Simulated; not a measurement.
HgBr2 (3R-MoS2 type), relaxed with r2SCAN+rVV10, was run in a plane-wave code under altered settings. All numbers are computed, without spin polarisation but where a row says otherwise.

```
Hg Br
1.0
     1.93827    1.11906    6.63415
    -1.93827    1.11906    6.63415
     0.00000   -2.23812    6.63415
Hg Br
1 2
Direct
  0.00002 0.00002 0.00002
  0.42194 0.42194 0.42194
  0.24471 0.24471 0.24471
```

The base run's other keys:
```yaml
kpoints:
  mp_grid: { grid: [4, 4, 4] }
hamiltonian:
  xc: hse06
scf:
  occupations: { method: fixed }
  n_extra_bands: 4
```

It takes 14 iterations with 1733 plane waves at 420 eV and 13 k points, and leaves a mean stress of +0.92 GPa. The gap over this mesh is 2.214 eV.

Outcomes, with energy and stress as changes against the base:
```tsv
setting	outcome	ΔF (meV/atom)	Δ mean stress (GPa)	gap on the mesh (eV)	iterations
PBE hybrid, exx coeff 0.05, omega 0.1 1/Å	converged	–	+1.2	1.480	12
PBE hybrid, exx coeff 0.3, omega 0.1 1/Å	converged	–	-0.4	2.812	18
PBE hybrid, exx coeff 0.75, omega 0.5 1/Å	converged	–	-1.3	2.880	23
```
A dash marks a value that wasn't obtained or can't be compared. Stress is positive in compression.

- PBE hybrid, exx coeff 0.05, omega 0.1 1/Å. That is 5 % exact exchange, screened with ω = 0.1 1/Å, against HSE06's 25 % screened at 0.208 1/Å. The mean stress moves by +1.2 GPa and the gap on the mesh by -0.734 eV (to 1.480). Totals of different functionals aren't comparable. The program warns that on this mesh the truncation of the exchange isn't bounded, so part of the change can be an error of the mesh.
- PBE hybrid, exx coeff 0.3, omega 0.1 1/Å. That is 30 % exact exchange, screened with ω = 0.1 1/Å, against HSE06's 25 % screened at 0.208 1/Å. The mean stress moves by -0.4 GPa and the gap on the mesh by +0.598 eV (to 2.812). Totals of different functionals aren't comparable. The program warns that on this mesh the truncation of the exchange isn't bounded, so part of the change can be an error of the mesh.
- PBE hybrid, exx coeff 0.75, omega 0.5 1/Å. That is 75 % exact exchange, screened with ω = 0.5 1/Å, against HSE06's 25 % screened at 0.208 1/Å. The mean stress moves by -1.3 GPa and the gap on the mesh by +0.666 eV (to 2.880). Totals of different functionals aren't comparable.

Spin-orbit coupling is left out; in compounds of Pb, Bi, Tl or Hg it can lower a gap by up to about 1 eV, split its edges or invert the bands.

The program warns that its thresholds are loose for a hybrid's stress.

Time and hardware: 4 timed runs behind this (inputs of 3 atoms) needed 61 to 69 s of wall time each, on 4 threads (processor not recorded). For example: HSE06 single point, 64 s. Launch command: `dft run input.yaml --threads 4 --pin off --max-ram 3686MiB --backend cpu --events-out ev --progress --plain --runs-dir out`. The program was a development build.
